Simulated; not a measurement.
## C started on a F site in rocksalt LiF, 64 atoms, charge 0

These are results of DFT, PBEsol, PAW, plane waves, not measurements.

Command:

```sh
dft run in.yaml --threads 7 --pin off --max-ram 13300MiB --runs-dir r --events-out ev --progress --plain
```

The input less its lattice and atoms (starting moments on atoms near the defect: 1 μB in all):

```yaml
crystal:
  symmetry: { detect: false }
kpoints:
  mp_grid: { grid: [1, 1, 1], shift: [0.25, 0.25, 0.25] }
hamiltonian:
  xc: pbesol
magnetization:
  spin_polarized: true
scf:
  occupations: { method: fermi_dirac, width: 0.01 }
relax:
  f_tol: 0.03
  max_steps: 80
  escape_saddle: false
  adjacent_minimum: "off"
output:
  forces: true
  eigenvalues: true
  populations: true
```

Start:

```xyz
64
Lattice="8.0152 0.0000 0.0000 0.0000 8.0152 0.0000 0.0000 0.0000 8.0152" Properties=species:S:1:pos:R:3 pbc="T T T"
F     2.0280    7.9904    7.9945
F     2.0077    8.0093    3.9844
F     2.0078    4.0162    7.9769
F     5.9954    0.0021    0.0179
F     5.9956    7.9864    4.0179
F     6.0541    3.9915    0.0020
F     5.9910    4.0245    3.9879
F     8.0024    2.0188    0.0022
F     0.0091    2.0082    3.9810
F     0.0144    5.9917    8.0003
F     0.0304    6.0176    4.0298
F     4.0090    2.0119    8.0085
F     3.9911    2.0076    4.0189
F     3.9997    6.0164    7.9882
F     4.0080    6.0057    3.9973
F     0.0325    0.0523    2.0164
F     8.0084    8.0013    6.0510
F     8.0025    4.0137    2.0173
F     0.0039    4.0128    6.0153
F     3.9807    8.0128    2.0277
F     3.9972    0.0096    6.0079
F     4.0074    3.9889    1.9938
F     4.0069    4.0272    5.9901
F     1.9952    1.9928    2.0354
F     2.0178    1.9531    6.0168
F     2.0201    6.0153    2.0041
F     2.0183    6.0124    5.9724
F     6.0182    2.0238    1.9842
F     5.9878    1.9945    6.0024
F     6.0288    6.0373    1.9848
F     5.9959    6.0002    5.9990
C     1.9900    4.0109    3.9947
Li    7.9883    0.0110    7.9979
Li    0.0060    0.0042    3.9739
Li    7.9952    3.9930    8.0107
Li    8.0073    4.0048    4.0008
Li    3.9867    7.9920    0.0075
Li    4.0394    0.0134    4.0011
Li    4.0117    4.0092    7.9934
Li    4.0068    3.9707    3.9922
Li    2.0220    1.9981    7.9878
Li    1.9854    2.0572    4.0159
Li    1.9937    5.9814    0.0088
Li    1.9932    5.9729    4.0266
Li    6.0454    2.0258    8.0093
Li    6.0092    2.0142    4.0429
Li    6.0190    6.0228    0.0186
Li    6.0079    5.9949    4.0589
Li    2.0061    8.0026    1.9732
Li    1.9883    0.0215    5.9866
Li    1.9854    3.9576    2.0029
Li    1.9966    4.0475    6.0630
Li    6.0283    7.9987    2.0136
Li    5.9864    7.9814    5.9932
Li    5.9954    4.0325    2.0011
Li    6.0195    3.9692    6.0135
Li    8.0053    1.9851    2.0112
Li    7.9996    1.9861    6.0108
Li    0.0199    5.9967    2.0300
Li    7.9810    5.9978    6.0170
Li    4.0034    1.9759    2.0194
Li    3.9802    1.9827    6.0098
Li    4.0061    6.0056    1.9847
Li    4.0361    6.0136    6.0187
```

Steps:

```json
{"step": "start", "energy less the first (eV)": "0.000", "largest force component (eV/Å)": "1.246"}
{"step": "1", "energy less the first (eV)": "-0.306", "largest force component (eV/Å)": "0.731"}
{"step": "2", "energy less the first (eV)": "-0.546", "largest force component (eV/Å)": "0.014"}
{"step": "3", "energy less the first (eV)": "-0.546", "largest force component (eV/Å)": "0.013"}
```

A structure on the way, about -0.31 eV from the start:

```xyz
64
Lattice="8.0152 0.0000 0.0000 0.0000 8.0152 0.0000 0.0000 0.0000 8.0152" Properties=species:S:1:pos:R:3 pbc="T T T"
F     2.0254    8.0026    8.0129
F     2.0001    8.0130    4.0031
F     2.0001    4.0177    7.9885
F     6.0046    8.0105    0.0078
F     5.9981    7.9960    4.0093
F     6.0362    3.9935    0.0006
F     6.0069    4.0214    3.9955
F     8.0022    2.0147    0.0001
F     0.0000    1.9981    3.9950
F     0.0091    5.9968    7.9995
F     0.0099    6.0188    4.0179
F     4.0018    2.0104    8.0049
F     4.0086    2.0038    4.0114
F     4.0046    6.0104    8.0032
F     4.0124    6.0108    4.0051
F     0.0171    0.0288    2.0072
F     8.0116    8.0121    6.0381
F     8.0073    4.0059    2.0059
F     8.0079    4.0127    6.0139
F     3.9862    0.0049    2.0141
F     4.0114    0.0022    6.0026
F     4.0181    3.9987    1.9953
F     4.0111    4.0154    6.0103
F     1.9995    1.9999    2.0096
F     2.0167    1.9598    6.0155
F     2.0051    6.0209    1.9985
F     2.0138    6.0158    5.9913
F     6.0170    2.0039    1.9938
F     6.0029    2.0083    6.0012
F     6.0192    6.0209    1.9831
F     6.0007    6.0131    5.9993
C     2.0005    4.0088    4.0009
Li    7.9966    0.0081    7.9918
Li    0.0085    8.0145    3.9711
Li    7.9870    3.9957    8.0087
Li    7.9763    4.0012    3.9959
Li    3.9918    7.9941    8.0142
Li    4.0267    0.0082    3.9943
Li    4.0030    4.0039    8.0052
Li    4.0549    3.9781    4.0029
Li    2.0178    2.0013    7.9841
Li    1.9916    1.9963    4.0039
Li    1.9927    5.9934    0.0105
Li    1.9924    6.0299    4.0327
Li    6.0342    2.0189    0.0011
Li    6.0127    2.0149    4.0371
Li    6.0187    6.0190    0.0156
Li    5.9993    5.9984    4.0495
Li    2.0028    8.0089    1.9939
Li    1.9987    0.0171    5.9997
Li    1.9941    3.9673    1.9636
Li    1.9957    4.0492    6.0907
Li    6.0197    7.9881    2.0034
Li    5.9951    7.9969    5.9897
Li    6.0032    4.0130    2.0042
Li    6.0131    3.9847    6.0162
Li    8.0069    1.9751    2.0140
Li    8.0095    1.9916    6.0137
Li    0.0101    5.9865    2.0205
Li    7.9898    6.0058    6.0116
Li    4.0061    1.9848    2.0102
Li    3.9879    1.9774    6.0064
Li    3.9939    6.0124    2.0010
Li    4.0281    6.0069    6.0229
```

End:

```
F C Li
1.0
     8.01519    0.00000    0.00000
     0.00000    8.01519    0.00000
     0.00000    0.00000    8.01519
F C Li
31 1 32
Direct
  0.24995 0.99958 0.99973
  0.24979 0.99970 0.49985
  0.24990 0.49968 0.99981
  0.74984 0.99964 0.99978
  0.74990 0.99966 0.49985
  0.74987 0.49958 0.99974
  0.74991 0.49977 0.49970
  0.99949 0.24933 0.99975
  0.99632 0.24610 0.49980
  0.99957 0.74995 0.99976
  0.99638 0.75327 0.49984
  0.50018 0.24931 0.99974
  0.50348 0.24619 0.49977
  0.50026 0.74998 0.99971
  0.50342 0.75325 0.49977
  0.99958 0.99978 0.24950
  0.99950 0.99963 0.75028
  0.99626 0.49962 0.24627
  0.99636 0.49966 0.75334
  0.50016 0.99969 0.24953
  0.50023 0.99967 0.75008
  0.50351 0.49961 0.24619
  0.50341 0.49967 0.75328
  0.24984 0.24619 0.24615
  0.24985 0.24599 0.75333
  0.24985 0.75329 0.24619
  0.24987 0.75306 0.75322
  0.74987 0.24925 0.24944
  0.74987 0.24939 0.75000
  0.74995 0.75008 0.24938
  0.74987 0.74997 0.75005
  0.24988 0.49965 0.49965
  0.99890 0.99956 0.99947
  0.99640 0.99951 0.49950
  0.99614 0.49941 0.99985
  0.98519 0.49935 0.49955
  0.50055 0.99935 0.99974
  0.50330 0.99952 0.49960
  0.50329 0.49955 0.99980
  0.51451 0.49905 0.49990
  0.24994 0.24610 0.99960
  0.24965 0.23497 0.49969
  0.24963 0.75290 0.00000
  0.24974 0.76432 0.50052
  0.74983 0.24863 0.99990
  0.74989 0.24602 0.50009
  0.74983 0.75060 0.00021
  0.74972 0.75278 0.50020
  0.24982 0.99945 0.24630
  0.24980 0.99966 0.75315
  0.24967 0.49868 0.23502
  0.24962 0.50045 0.76439
  0.74980 0.99918 0.24893
  0.74969 0.99968 0.75055
  0.74973 0.49963 0.24654
  0.74977 0.49928 0.75338
  0.99976 0.24931 0.24995
  0.00024 0.24983 0.74958
  0.00033 0.74906 0.25023
  0.99965 0.74939 0.74967
  0.49986 0.24959 0.24993
  0.49923 0.24970 0.74963
  0.49916 0.74909 0.25036
  0.49991 0.74929 0.74976
```

The run converged.

Time: 25 s of wall time on 7 threads of a Neoverse-V2 processor, on a host shared with other runs; peak host memory 1.6 GiB.

(1) How much energy did the relaxation gain, and which atom moved most?

The moment started at 1 μB and ended at 3.0 μB; no other spin state is shown. The one k point has no symmetry partners, which can distort the end along one axis.

Results:

(1) 0.55 eV in 3 steps, from a start with small random displacements; atom 42 (Li) moved 0.17 Å, the median atom 0.04 Å (drift of the whole cell removed).
